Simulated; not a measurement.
This script for a comparison of enthalpies under pressure of two structures of ScPd3 with the program through its Python package holds a mistake.

Script `scpd3_transition.py`:
```python
import csv
import warnings

import dft
import numpy as np


def cu3au(first, second, a):
    return (
        dft.Lattice.cubic(a)
        .space_group(221)
        .atom(first, (0, 0, 0))
        .atom(second, (0, 0.5, 0.5))
    )


def reo3(first, second, a):
    return (
        dft.Lattice.cubic(a)
        .space_group(221)
        .atom(first, (0, 0, 0))
        .atom(second, (0.5, 0, 0))
    )


def ground_state(name, crystal, pressure=0.0):
    calc = crystal.calculation()
    calc = calc.functional("lda")
    calc = calc.basis(510)
    calc = calc.kpoints(spacing=0.27)
    calc = calc.occupations("gaussian", width=0.05)
    calc = calc.relax(force_tolerance=0.03, max_steps=30, cell=True, pressure=pressure)
    return calc.run(threads=1, backend="cpu")


def volume_per_atom(outcome):
    return abs(np.linalg.det(outcome.lattice.cell_ang)) / len(outcome.lattice.sites)

warnings.simplefilter("ignore", dft.DeckWarning)

phases = {}
phases["Cu3Au"] = cu3au("Sc", "Pd", 3.98)
phases["ReO3"] = reo3("Sc", "Pd", 4.35)

pressures = [0, 15, 30, 45]
enthalpy, volume = {name: [] for name in phases}, {name: [] for name in phases}
for p in pressures:
    for name, crystal in phases.items():
        o = ground_state(name, crystal, pressure=p)
        volume[name].append(volume_per_atom(o))
        enthalpy[name].append(o.report["energy_sigma0_ev"] / len(o.lattice.sites) + p * volume[name][-1])
gap = np.array(enthalpy["ReO3"]) - np.array(enthalpy["Cu3Au"])
rows = [(p, va, vb, 1000 * d) for p, va, vb, d in zip(pressures, volume["Cu3Au"], volume["ReO3"], gap)]
with open("transition.csv", "w", newline="") as handle:
    writer = csv.writer(handle)
    writer.writerow(["P (GPa)", "V Cu3Au (A^3/atom)", "V ReO3 (A^3/atom)", "H(ReO3) - H(Cu3Au) (meV/atom)"])
    writer.writerows([round(v, 4) if isinstance(v, float) else v for v in row] for row in rows)
print(open("transition.csv").read())
crossings = [p0 - g0 * (p1 - p0) / (g1 - g0) for p0, p1, g0, g1 in zip(pressures, pressures[1:], gap, gap[1:]) if g0 * g1 < 0]
print("crossing near", [round(float(p), 1) for p in crossings], "GPa") if crossings else print("no crossing in this range")
```

```console
$ python scpd3_transition.py
P (GPa),V Cu3Au (A^3/atom),V ReO3 (A^3/atom),H(ReO3) - H(Cu3Au) (meV/atom)
0,14.8595,25.4927,1834.1193
15,13.8755,21.4571,115673.7478
30,13.1702,19.4565,190714.1428
45,12.6214,18.1528,251209.9751

no crossing in this range
```

No error stopped it. What is wrong with the input all the same?

The fault: the PV term multiplies GPa by cubic angstrom with no conversion to eV. The correction:

```diff
--- before
+++ after
@@ -50,3 +50,3 @@
         volume[name].append(volume_per_atom(o))
-        enthalpy[name].append(o.report["energy_sigma0_ev"] / len(o.lattice.sites) + p * volume[name][-1])
+        enthalpy[name].append(o.report["energy_sigma0_ev"] / len(o.lattice.sites) + p * volume[name][-1] / 160.21766)
 gap = np.array(enthalpy["ReO3"]) - np.array(enthalpy["Cu3Au"])
```

The mended script runs so:

```console
$ python scpd3_transition.py
P (GPa),V Cu3Au (A^3/atom),V ReO3 (A^3/atom),H(ReO3) - H(Cu3Au) (meV/atom)
0,14.8595,25.4927,1834.1193
15,13.8755,21.4571,2658.8512
30,13.1702,19.4565,3301.7326
45,12.6214,18.1528,3852.1955

no crossing in this range
```

At a fixed pressure a relaxation lowers the enthalpy F + PV, while F alone can rise. Only these two structures are compared, at zero temperature and with their symmetry kept; either may be hypothetical, and another phase may be lower than both. Differences under about 40 meV an atom lie within the error of mesh and functional. The cells are prototypes set up for this calculation and needn't exist. It ran for 2.1 min on 1 thread of Intel(R) Xeon(R) Platinum 8375C CPU @ 2.90GHz (Ice Lake), with other jobs on the host, peak memory 0.5 GiB.

(Lines on the test bed's own set-up are left out of the output.)
